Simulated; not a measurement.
**Single run: ZnS**

Input:

```yaml
crystal:
  lattice:
    - [3.278767, 0.0, 0.0]
    - [0.0, 3.278767, 0.0]
    - [0.0, 0.0, 3.278767]
  atoms:
    - { symbol: S, position: [0.0, 0.0, 0.0] }
    - { symbol: Zn, position: [0.5, 0.5, 0.5] }
  symmetry: { tolerance: 0.0003 }
kpoints:
  mp_grid: { grid: [6, 6, 6], shift: [0, 0, 0] }
magnetization:
  spin_polarized: false
scf:
  occupations: { method: gaussian, width: 0.0101 }
  max_iter: 60
hamiltonian:
  pseudopotentials: { kind: paw }
  xc: pbesol
basis:
  ecutwfc: 420
output:
  forces: true
  stress: true
  eigenvalues: true
total_charge: 6
```

Launch command:

```bash
dft run input.yaml --threads 1 --pin off --max-ram 2560MiB --backend cpu --events-out ev --progress --plain --runs-dir out
```

Origin of the cell: a known structure type with other elements, at an estimated volume, so it need not be a known compound.

Output (shortened):

```
Pseudopotentials: kind: paw
Pseudopotential: S, paw, valence charge 6, recommended cutoff 420 eV (normal), S.paw
Pseudopotential: Zn, paw, valence charge 12, recommended cutoff 420 eV (normal), Zn.paw
Functional definition: PBEsol
  exchange = pbesol_x
  correlation = pbesol_c
Crystal: 2 atoms, lattice volume = 35.248 Å³
Basis set: ecut = 420 eV, 739 PW (Γ), exchange–correlation on 48×48×48 points (8 copies of the dense FFT grid, shifted against one another)
Bands: 10, of which v1, the nominal top of the filled ones, is band 6 counted from 1 (5 counted from 0)
Symmetry: 48 space group operations
Space group: Pm-3m (ITA 221), of the structure as read, at distance tolerance 9.8e-4 Å
k-points: 20 of 216
[… 4 lines left out …]
Initial density: superposition of atomic densities (neutral atoms scaled as one to the charged cell's electrons: chi_scale 0, normalization atom), corrected by the library's trained network
Functional: x = pbesol(κ = 0.804, μ = 0.123457), c = pbesol(β = 0.046)
SCF iter   1: F=—  HF=-4316.057768 eV  Δρ=8.72e-1  dr2=2.01e2
SCF iter   2: F=—  HF=-4215.913255 eV  Δρ=3.23e-1  dr2=3.54e1  defer=4
SCF iter   3: F=—  HF=-4198.905471 eV  Δρ=9.14e-1  dr2=2.31e2  defer=3  recentre
SCF iter   4: F=—  HF=-4218.184969 eV  Δρ=3.86e-1  dr2=3.98e1  defer=4
[… 8 lines left out …]
SCF iter  13: F=—  HF=-4195.348599 eV  Δρ=6.53e-4  dr2=1.28e-4
SCF iter  14: F=—  HF=-4195.348593 eV  Δρ=9.46e-5  dr2=2.69e-6
SCF iter  15: F=—  HF=-4195.348619 eV  Δρ=6.41e-6  dr2=1.37e-8
SCF iter  16: F=-4195.348619 eV  HF=-4195.348619 eV  Δρ=3.00e-6  dr2=2.69e-9
SCF 1 converged in 16 iterations: F = -4195.348619 eV  dr2 = 2.69e-9
SCF converged after 16 iterations
Free energy (F): -4195.348619 eV
Harris-Foulkes:  -4195.348619 eV  (|F-HF|=2.42e-9)
Internal energy: -4195.348619 eV  (E = F + TS)
E sigma→0 (E₀):  -4195.348619 eV
Fermi energy:    2.363881 eV
[… 15 lines left out …]
  E_deformation_potential = 79.509572  (in the stress; not in F)
  Σ components = -4195.348619   (vs F -4195.348619, Δ=0.00e0)
--- Forces (eV/Å), atoms counted from 1 ---
  atom   1  S     -0.000000     0.000000     0.000000
  atom   2  Zn     0.000000    -0.000000    -0.000000
  max |Σ_I F_I| component: 0.0 eV/Å
--- Stress (GPa, compression-positive) ---
        8.387821      -0.000000       0.000000
       -0.000000       8.387821       0.000000
        0.000000       0.000000       8.387821
  P = ⅓ Tr σ = 8.3878 GPa (83.878 kbar)
```

Task: What went wrong?

Result: It holds a charge that the system can't hold: `total_charge` typed as 6. The run converged. Its numbers aren't properties of the system.

The run took 1.8 s on 1 thread of Arm Neoverse V1 (shared host), peak memory 0.27 GiB, from the program's own first density.
